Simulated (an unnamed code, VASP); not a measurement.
# One calculation of YbH3, two programs

```
Yb H
1.0
     0.00000    2.76626    2.76626
     2.76626    0.00000    2.76626
     2.76626    2.76626    0.00000
Yb H
1 3
Cartesian
  0.0000 0.0000 0.0000
  2.7663 2.7663 2.7663
  1.3831 1.3831 1.3831
  4.1494 4.1494 4.1494
```

Alike in both runs: task single point; functional PBEsol; k mesh 10 × 10 × 10; occupations gaussian, width 0.05 eV; no spin polarisation.

|  | VASP | unnamed code |
| --- | --- | --- |
| version | VASP 6.6.1 | unnamed code |
| potentials or method | VASP PAW PBE potentials, release 64 (Yb, H) | scalar-relativistic, plane waves, PAW |
| plane-wave cutoff (eV) | 520 | 420 |
| valence electrons in the cell | 27 | 27 |

|  | VASP | unnamed code | unnamed code less VASP |
| --- | --- | --- | --- |
| gap on the k mesh at the Fermi level (eV) | none | none | - |
| pressure (GPa) | -15.6 | -15.4 | +0.20 |

A gap of «none» marks a metal or a gap that the smearing closes. With one functional, cell and mesh, what is left measures potentials, basis and numerics.

Caveats: so large a pressure means that the cell lies far from this level's equilibrium, or that cutoff or potentials fall short (VASP); the potentials were made for another functional, which shifts forces and pressure (VASP); without U or exact exchange the f levels are misplaced, which can close gaps and shift moments and volumes. Spin polarisation is off, so any magnetic state and its effect on volume and gap are missing. Spin-orbit coupling is left out, which matters for the levels of Yb.
